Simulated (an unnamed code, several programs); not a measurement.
BiB₂Sb as one 4-atom ordering (R3m) on the zincblende lattice, relaxed with r2SCAN in the unnamed code (plane waves, PAW): it is trigonal, R3m (No. 160); a = 3.793 Å, c = 18.605 Å in the conventional setting, 19.32 Å³ an atom. Sb has 4 B at 2.26–2.31 Å; Bi has 4 B at 2.34–2.39 Å; B has 3 Sb at 2.31 Å and 1 Bi at 2.39 Å; B has 1 Sb at 2.26 Å and 3 Bi at 2.34 Å. The cell was then scaled with its shape and fractional coordinates held, which makes it stiffer than a relaxed compression. The calculation is spin-unpolarised, and the structure need not be a phase that has been made.

```csv
V (Å³/atom),E (meV/atom)
18.162,22.12
18.741,5.15
19.321,0.00
20.480,18.31
```

Problem. Pass a cubic E = c₀ + c₁u + c₂u² + c₃u³, with u = V − 19.176 Å³, through these points.

Solution. c₀ = 0.27, c₁ = -4.110, c₂ = 15.694, c₃ = -1.4826 (meV and Å³).

Problem. Where is the minimum, and what bulk modulus follows?

Solution. dE/du = 0 at u = +0.133, so V₀ = 19.31 Å³. B = V₀ d²E/dV² = 19.31 × (2c₂ + 6c₃u) = 19.31 × 30.201 = 583 meV/Å³, and 1 meV/Å³ is 0.16022 GPa: 93 GPa. A third-order Birch-Murnaghan fit to all five points gives 19.31 Å³ and 92 GPa.

Problem. Predict the energy and the pressure at the withheld volume, 19.900 Å³.

Solution. With u = +0.724: E ≈ 4.96 meV and P = −dE/dV ≈ -2.61 GPa. The run gives 4.89 meV and, from its stress, -2.60 GPa.

Timing: 5 of the runs behind this (r2SCAN single point; inputs of 4 atoms) needed 7.3 to 8.3 s of wall time each (median 7.6 s), on 2 threads of Arm Neoverse V1. Launch command: `dft run input.yaml --threads 2 --pin off --max-ram 2764MiB --backend cpu --events-out ev --progress --plain --runs-dir out`. The hosts were shared with other jobs. The unnamed code was a development build.
